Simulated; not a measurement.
Method: DFT PBE, scalar-relativistic, plane waves, PAW. Cutoff 420 eV, Γ-centred meshes of about 0.25 Å⁻¹ or finer for metals and 0.3 Å⁻¹ for insulators (2π included), Gaussian smearing. Collinear spin where magnetic atoms keep a moment.

Temperature and zero-point effects are left out.

Two relaxed structures of Be₃NiS₄:

A. (ferromagnetic moments up to 0.9 μB)

```xyz
8
Lattice="4.9744 0.0000 0.0000 0.0000 4.9744 0.0000 0.0000 0.0000 4.9744" Properties=species:S:1:pos:R:3 pbc="T T T"
Be    2.4872    0.0000    0.0000
Be    0.0000    0.0000    2.4872
Be    0.0000    2.4872    0.0000
Ni    0.0000    0.0000    0.0000
S     1.2785    1.2785    1.2785
S     3.6959    3.6959    1.2785
S     3.6959    1.2785    3.6959
S     1.2785    3.6959    3.6959
```

B. (ferromagnetic moments up to 1.2 μB)

```xyz
8
Lattice="4.9587 0.0000 0.0000 0.0000 4.9587 0.0000 0.0000 0.0000 4.9587" Properties=species:S:1:pos:R:3 pbc="T T T"
Be    2.4794    2.4794    0.0000
Be    2.4794    0.0000    2.4794
Be    0.0000    2.4794    2.4794
Ni    0.0000    0.0000    0.0000
S     1.2865    1.2865    1.2865
S     1.2865    3.6722    3.6722
S     3.6722    1.2865    3.6722
S     3.6722    3.6722    1.2865
```

Problem. Which would you expect to be lower, and how large is the difference?

Solution. B is lower, by 167 meV/atom. A has space group P-43m (No. 215), 15.4 Å³/atom and no gap on its mesh; B has Be and Ni ordered on zinc blende sites, space group P-43m (No. 215), 15.2 Å³/atom and no gap. In A, around Be lie 4 S at 2.17 Å and 2 Ni at 2.49 Å; Ni has 4 S at 2.21 Å and 6 Be at 2.49 Å; S has 3 Be at 2.17 Å and 1 Ni at 2.21 Å. In B, Be is surrounded by 4 S at 2.12 Å; Ni has 4 S at 2.23 Å; S is surrounded by 3 Be at 2.12 Å and 1 Ni at 2.23 Å. Both come from trial cells of a structure search.

No Hubbard U is applied to the 3d shell of Ni. Another magnetic order may lie lower. With atoms moved at random, B came back. A had no clear such test and can be a saddle point.

Wall-clock times, where recorded: PBE cell relaxation (2 runs, 8 atoms), 28 to 46 s each on one thread; PBE phonon run, 4 min on 3 threads. They ran on Intel Xeon 6975P-C (Granite Rapids). Launch command of the longest: `dft run input.yaml --threads 3 --pin off --max-ram 7680MiB --backend cpu --events-out ev --progress --plain --runs-dir out`. Each time covers all that its run computed. The hosts were shared, so the times are rough. The program was a development build.
